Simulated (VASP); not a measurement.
A run of VASP 6.6.1 is set up as follows.

The input INCAR:

```
PREC = Accurate
ENCUT = 520
EDIFF = 1E-7
ISMEAR = -1
SIGMA = 0.05
LREAL = False
LASPH = True
NELM = 80
ALGO = Normal
ISIF = 2
LWAVE = False
LCHARG = True
GGA = PE
LELF = True
LVHAR = True
NBANDS = 12
```

Contents of KPOINTS:

```
Automatic mesh
0
Gamma
  10 10 6
```

POSCAR

```
Be4H
1.0
    3.0020168100      0.0000000000      0.0000000000
   -1.5010084000      2.5998228200      0.0000000000
    0.0000000000      0.0000000000      4.5542779400
Be H
4 1
Direct
    0.5000000000      0.0000000000      0.0000000000
    0.0000000000      0.5000000000      0.0000000000
    0.5000000000      0.5000000000      0.0000000000
    0.0000000000      0.0000000000      0.5000000000
    0.0000000000      0.0000000000      0.0000000000
```

Potentials or basis: VASP PAW PBE potentials, release 64 (Be, H).

Command:

```bash
$ cat potpaw_PBE.64/Be/POTCAR potpaw_PBE.64/H/POTCAR > POTCAR
$ mpirun -np 1 vasp_std > vasp.out
```

Q: Predict the band gap on the k mesh.

A: None (metal or under the smearing width).

Q: Estimate the pressure.

A: 99.5 GPa.

Stress tensor (GPa, compression positive):
```
157.58   0.00   0.00
  0.00 157.58   0.00
  0.00   0.00 -16.65
```

Caveat: the pressure on the cell as given is tens of GPa.

The PBE single point behind this (5 atoms in its input) took 16 s of wall time on one MPI rank of AMD EPYC 9R45 (Zen 5). The host was shared with other jobs, which can slow a run.
